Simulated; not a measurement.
**SiO₂: 17O NMR of the central transition**

Cell: a computed structure from the Materials Project (it need not be an observed phase), its atoms then relaxed with PBE in this cell.

Space group R-3:H (No. 148); a = 12.4918, c = 7.1126 Å, γ = 120.00°.

| site | Wyckoff | site symmetry | x | y | z |
| --- | --- | --- | --- | --- | --- |
| Si | 18f | 1 | 0.5863 | 0.6878 | 0.6254 |
| O7 | 18f | 1 | 0.9561 | 0.6036 | 0.5843 |
| O8 | 18f | 1 | 0.4386 | 0.1972 | 0.3989 |

One atom of each set is listed; the run and its k-mesh use a cell of 18 atoms with edges of 7.59, 7.59, 7.59 Å.

Method: Kohn–Sham DFT, r2SCAN, plane waves and PAW (field gradients read without the response of the frozen cores, which leaves them typically 4 to 6 % off), scalar-relativistic, 500 eV cutoff, Γ-centred 4×4×4 k-points, Fermi–Dirac smearing 0.02 eV.

17O has I = 5/2 and Q = -25.58 mb (Pyykkö 2018); at 9.4 T its Larmor frequency is ν₀ = 54.3 MHz. Only the quadrupole interaction is simulated: positions count from each site's isotropic chemical shift, and shift anisotropy, dipolar and J coupling are left out.

(1) What does the 17O spectrum (static powder) show for each site?

Results:

(1) 

```
site                      first shell  C_Q (MHz)     η  P_Q (MHz)  δ_QIS (ppm)  breadth (kHz)
  O7  2 Si at 1.62–1.63 Å, angle 146°      -6.11  0.17       6.14        -76.8           24.8
  O8  2 Si at 1.62–1.63 Å, angle 144°      -6.04  0.23       6.10        -75.7           25.3
```

δ_QIS = −(ν_Q²/30ν₀²)[I(I+1) − 3/4](1 + η²/3) × 10⁶ ppm with ν_Q = 3|C_Q|/[2I(2I−1)]; it falls as 1/B₀² in ppm, and the breadth as 1/B₀ in kHz.

At O7 and O8 V_zz runs parallel to the line that joins its two neighbours (within 1°) in each case.

The largest force is 0.3 eV/Å, so the atoms aren't at the calculated equilibrium and relaxing them would move these values.

Run time: the run behind this (18 atoms in its input) took 26 s on one thread of AMD EPYC 9R14 (Zen 4), with a peak memory of 1.6 GiB. Launch command: `dft run input.yaml --threads 1 --pin off --max-ram 3072MiB --backend cpu --events-out ev --progress --plain --runs-dir out`. The host was shared, and the program was a development build.
